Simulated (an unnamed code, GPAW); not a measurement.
## A script for SrBr2 (GLLB-SC)

These are simulated results from GPAW 26.7.0, not measurements. The cell was built from a prototype and was relaxed with r2SCAN in plane waves (unnamed code). Not every such cell is a known phase. All runs are without spin polarisation.

It is cubic, Fm-3m (No. 225); conventional cell a = 7.405 Å, 33.84 Å³ an atom. Around Sr lie 8 Br at 3.21 Å; around Br lie 4 Sr at 3.21 Å.

GLLB-SC is a model potential. Its fundamental gap is the Kohn-Sham gap plus a derivative discontinuity, which the script evaluates at the band edges among the listed k points. Its total energy isn't variational and serves nothing here.

Input script:

```python
import json
from ase import Atoms
from gpaw import GPAW, PW, FermiDirac

atoms = Atoms(['Sr', 'Br', 'Br'],
              cell=[[-0.0, 3.702566, 3.702566], [3.702566, -0.0, 3.702566], [3.702566, 3.702566, 0.0]],
              scaled_positions=[[0.0, -0.0, -0.0], [0.25, 0.25, 0.25], [0.75, 0.75, 0.75]],
              pbc=True)
calc = GPAW(mode=PW(400), xc='GLLBSC', kpts={'size': (4, 4, 4), 'gamma': True},
            occupations=FermiDirac(0.02), maxiter=100, legacy_gpaw=True, txt='gpaw.txt')
atoms.calc = calc
res = {'energy': atoms.get_potential_energy(force_consistent=True)}
res['electrons'] = calc.get_number_of_electrons()
res['k'] = calc.get_ibz_k_points().tolist()
res['levels'] = [calc.get_eigenvalues(kpt=i).tolist() for i in range(len(res['k']))]
points = [[0.0, 0.0, 0.0], [0.5, 0.0, 0.5], [0.625, 0.25, 0.625], [0.375, 0.375, 0.75], [0.5, 0.5, 0.5], [0.5, 0.25, 0.75], [0.0, 0.5, 0.5]]
bands = calc.fixed_density(kpts=points, symmetry='off', nbands=round(res['electrons']) // 2 + 6, convergence={'bands': -2}, txt='bands.txt')
res['points'] = [bands.get_eigenvalues(kpt=i).tolist() for i in range(len(points))]
homo, lumo = bands.get_homo_lumo()
potential = calc.hamiltonian.xc.response.calculate_discontinuity_potential(homo, lumo)
res['discontinuity'] = bands.hamiltonian.xc.response.calculate_discontinuity(potential)
json.dump(res, open('results.json', 'w'))
print('free energy (eV):', round(res['energy'], 5))
```

Command: `python run.py`.

The log gpaw.txt, trimmed of paths, versions and times, then the last line on the terminal. An iter line gives the energy in eV and the logarithms of the changes of orbitals (plane waves alone) and density (c: converged):

```
___ ___ ___ _ _ _
 |   |   |_  | | | |

 | | | | | . | | | |

 |__ |  _|___|_____|  26.7.0
 |___|_|

Input parameters:
  kpts: {gamma: True,
         size: (4, 4, 4)}
  maxiter: 100
  mode: {ecut: 400.0,
         name: pw}
  occupations: {fixmagmom: False,
                name: fermi-dirac,
                width: 0.02}
  xc: GLLBSC

System changes: positions, numbers, cell, pbc, initial_charges, initial_magmoms

Initialize ...

species:
  Sr:
    name:    Strontium
    Z:       38.0
    valence: 10
    core:    28
    charge:  0.0  # [|e|]
    compensation charges:
      type: gauss
      rc: 0.40  # [Å]
      lmax: 2
    cutoffs:
      filter: 2.39  # [Å]
      core: 1.82  # [Å]
    projectors
    | kind |    occ | energy [eV] | rcut [Å] |

    |------|--------|-------------|----------|

    |   4s |  2.000 |     -40.757 |    1.291 |

    |   5s |  2.000 |      -5.012 |    1.291 |

    |   4p |  6.000 |     -22.709 |    1.291 |

    |    p |        |       4.502 |    1.291 |

    |    d |        |       0.000 |    1.254 |

    Using partial waves for Sr as LCAO basis

  Br:
    name:    Bromine
    Z:       35.0
    valence: 7
    core:    28
    charge:  0.0  # [|e|]
    compensation charges:
      type: gauss
      rc: 0.35  # [Å]
      lmax: 2
    cutoffs:
      filter: 1.98  # [Å]
      core: 2.38  # [Å]
    projectors
    | kind |    occ | energy [eV] | rcut [Å] |

    |------|--------|-------------|----------|

    |   4s |  2.000 |     -23.401 |    1.111 |

    |   4p |  5.000 |     -11.410 |    1.111 |

    |    s |        |       3.810 |    1.111 |

    |    p |        |      15.801 |    1.111 |

    |    d |        |       0.000 |    1.111 |

    Using partial waves for Br as LCAO basis

Reference energy: -228153.426066  # eV

Spin-paired calculation

Convergence criteria:
 Maximum [total energy] change in last 3 cyles: 0.0005 eV / valence electron
 Maximum integral of absolute [dens]ity change: 0.0001 electrons / valence electron
 Maximum integral of absolute [eigenst]ate change: 4e-08 eV^2 / valence electron
 Maximum number of scf [iter]ations: 100
 (Square brackets indicate name in SCF output, whereas a 'c' in
 the SCF output indicates the quantity has converged.)

Symmetries present (total): 48

  ( 1  0  0)  ( 1  0  0)  ( 1  0  0)  ( 1  0  0)  ( 1  0 -1)  ( 1  0 -1)
  ( 1  0 -1)  ( 1 -1  0)  ( 0  1  0)  ( 0  0  1)  ( 1  0  0)  ( 1 -1  0)
  ( 1 -1  0)  ( 1  0 -1)  ( 0  0  1)  ( 0  1  0)  ( 1 -1  0)  ( 1  0  0)

  ( 1  0 -1)  ( 1  0 -1)  ( 1 -1  0)  ( 1 -1  0)  ( 1 -1  0)  ( 1 -1  0)
  ( 0  1 -1)  ( 0  0 -1)  ( 1  0  0)  ( 1  0 -1)  ( 0 -1  1)  ( 0 -1  0)
  ( 0  0 -1)  ( 0  1 -1)  ( 1  0 -1)  ( 1  0  0)  ( 0 -1  0)  ( 0 -1  1)

  ( 0  1  0)  ( 0  1  0)  ( 0  1  0)  ( 0  1  0)  ( 0  1 -1)  ( 0  1 -1)
  ( 1  0  0)  ( 0  1 -1)  ( 0  0  1)  (-1  1  0)  ( 1  0 -1)  ( 0  1  0)
  ( 0  0  1)  (-1  1  0)  ( 1  0  0)  ( 0  1 -1)  ( 0  0 -1)  (-1  1  0)

  ( 0  1 -1)  ( 0  1 -1)  ( 0  0  1)  ( 0  0  1)  ( 0  0  1)  ( 0  0  1)
  ( 0  0 -1)  (-1  1  0)  ( 1  0  0)  ( 0  1  0)  ( 0 -1  1)  (-1  0  1)
  ( 1  0 -1)  ( 0  1  0)  ( 0  1  0)  ( 1  0  0)  (-1  0  1)  ( 0 -1  1)

  ( 0  0 -1)  ( 0  0 -1)  ( 0  0 -1)  ( 0  0 -1)  ( 0 -1  1)  ( 0 -1  1)
[... 3 lines left out ...]
  ( 0 -1  1)  ( 0 -1  1)  ( 0 -1  0)  ( 0 -1  0)  ( 0 -1  0)  ( 0 -1  0)
  ( 0 -1  0)  (-1  0  1)  ( 1 -1  0)  ( 0  0 -1)  ( 0 -1  1)  (-1  0  0)
  ( 1 -1  0)  ( 0  0  1)  ( 0 -1  1)  (-1  0  0)  ( 1 -1  0)  ( 0  0 -1)

  (-1  1  0)  (-1  1  0)  (-1  1  0)  (-1  1  0)  (-1  0  1)  (-1  0  1)
  ( 0  1  0)  ( 0  1 -1)  (-1  0  1)  (-1  0  0)  ( 0  0  1)  ( 0 -1  1)
  ( 0  1 -1)  ( 0  1  0)  (-1  0  0)  (-1  0  1)  ( 0 -1  1)  ( 0  0  1)

  (-1  0  1)  (-1  0  1)  (-1  0  0)  (-1  0  0)  (-1  0  0)  (-1  0  0)
  (-1  1  0)  (-1  0  0)  ( 0  0 -1)  ( 0 -1  0)  (-1  1  0)  (-1  0  1)
  (-1  0  0)  (-1  1  0)  ( 0 -1  0)  ( 0  0 -1)  (-1  0  1)  (-1  1  0)

64 k-points: 4 x 4 x 4 Monkhorst-Pack grid + [1/8,1/8,1/8]
8 k-points in the irreducible part of the Brillouin zone
       k-points in crystal coordinates                weights
   0:     0.00000000    0.00000000    0.00000000          1/64
   1:     0.25000000    0.25000000    0.00000000          6/64
   2:     0.25000000    0.25000000    0.25000000          8/64
   3:     0.50000000    0.25000000   -0.25000000          6/64
   4:     0.50000000    0.25000000    0.25000000         12/64
   5:     0.50000000    0.50000000    0.00000000          3/64
   6:     0.50000000    0.50000000    0.25000000         24/64
   7:     0.50000000    0.50000000    0.50000000          4/64

Wave functions: Plane wave expansion
  Cutoff energy: 400.000 eV
  Number of coefficients (min, max): 1804, 1859
  Pulay-stress correction: 0.000000 eV/Ang^3 (de/decut=0.000000)
  Using FFTW library
  ScaLapack parameters: grid=1x1, blocksize=None
  Wavefunction extrapolation:
    Improved wavefunction reuse through dual PAW basis

Occupation numbers: Fermi-Dirac:
  width: 0.0200  # eV

Eigensolver
   Davidson(niter=2)

Densities:
  Coarse grid: 25*25*25 grid
  Fine grid: 50*50*50 grid
  Total Charge: 0.000000

Density mixing:
  Method: separate
  Backend: msr1
  Linear mixing parameter: 0.05
  old densities: 10
  Width of damping distribution: 1.1
  Damping of long wavelength oscillations: 20

Hamiltonian:
  XC and Coulomb potentials evaluated on a 50*50*50 grid
  Using the GLLBSC Exchange-Correlation functional
  External potential:
    NoExternalPotential

XC parameters: GLLBSC functional being used consists of
  -----------------------------------------------------------------------
  | Weight | Module     | Description                                   |

  -----------------------------------------------------------------------
  |  1.000 | SCREENING  | GGA_X_PBE_SOL with 2 nearest neighbor stencil |

  |  1.000 | RESPONSE   | eps=0.0500 eV                                 |

  |  1.000 | XC         | GGA_C_PBE_SOL with 2 nearest neighbor stencil |

  -----------------------------------------------------------------------

Total number of cores used: 1

Number of atoms: 3
Number of atomic orbitals: 13
Number of bands in calculation: 13
Number of valence electrons: 24
Bands to converge: occupied

... initialized

Initializing position-dependent things.

Density initialized from atomic densities
Creating initial wave functions:
  13 bands from LCAO basis set
Positions:
   0 Sr     0.000000    0.000000    0.000000    ( 0.0000,  0.0000,  0.0000)
   1 Br     1.851283    1.851283    1.851283    ( 0.0000,  0.0000,  0.0000)
   2 Br     5.553849    5.553849    5.553849    ( 0.0000,  0.0000,  0.0000)

Unit cell:
           periodic     x           y           z      points  spacing
  1. axis:    yes   -0.000000    3.702566    3.702566    25     0.1710
  2. axis:    yes    3.702566   -0.000000    3.702566    25     0.1710
  3. axis:    yes    3.702566    3.702566    0.000000    25     0.1710

  Lengths:   5.236219   5.236219   5.236219
  Angles:   60.000000  60.000000  60.000000

Effective grid spacing dv^(1/3) = 0.1866

iter:   1   -13.078079
iter:   2   -13.421372   -1.22  -1.27
iter:   3   -12.752991   -2.24  -1.18
iter:   4   -12.108419   -1.74  -1.42
iter:   5   -12.064275   -2.72  -1.58
iter:   6   -12.069741   -2.79  -1.51
iter:   7   -12.021749   -3.47  -1.55
iter:   8   -12.011120   -3.82  -1.54
iter:   9   -12.012516c  -4.79  -1.63
iter:  10   -12.023876   -2.92  -1.62
iter:  11   -11.982634   -4.10  -2.07
iter:  12   -11.974113   -3.18  -1.90
iter:  13   -11.975505c  -4.46  -3.32
iter:  14   -11.973644c  -5.96  -3.41
iter:  15   -11.973757c  -6.87  -3.69
iter:  16   -11.971495c  -6.50  -3.97
iter:  17   -11.971844c  -8.02c -3.99
iter:  18   -11.972247c  -7.77c -4.22c

Converged after 18 iterations.

Energy contributions relative to reference atoms: (reference = -228153.426066)

Kinetic:        +51.322756
Potential:      -46.729855
External:        +0.000000
XC:             -16.405645
Entropy (-ST):   -0.000000
Local:           -0.159504
SIC:             +0.000000
--------------------------
Free energy:    -11.972247
Extrapolated:   -11.972247

GLLBSC response reference energy: -0.12604 eV (from HOMO)

Showing only first 2 kpts
 Kpt  Band  Eigenvalues  Occupancy
  0    10     -0.51066    2.00000
  0    11     -0.51066    2.00000
  0    12      5.08856    0.00000

  1    10     -0.47944    2.00000
  1    11     -0.47944    2.00000
  1    12      5.98264    0.00000

Fermi level: 0.59691

Gap: 5.215 eV
Transition (v -> c):
  (s=0, k=5, n=11, [0.50, 0.50, 0.00]) -> (s=0, k=0, n=12, [0.00, 0.00, 0.00])
Direct/indirect transitions are different
Direct gap: 5.593 eV
Transition at: (s=0, k=5, n=11, [0.50, 0.50, 0.00])

free energy (eV): -11.97225
```

The gap in the log is over the mesh alone; results.json adds the listed points. GLLB-SC gives a gap of 7.45 eV (5.215 eV Kohn-Sham over the listed points plus 2.237 eV discontinuity). On the same cell, plane-wave PBE (unnamed code, 6×6×6 k points and the special points) gives a gap of 4.19 eV and r2SCAN a gap of 4.84 eV; on shared hosts these took about 1.2 and 3 core-seconds on the 3-atom cell. Semilocal gaps usually lie below measured ones.

Spin-orbit coupling is left out.
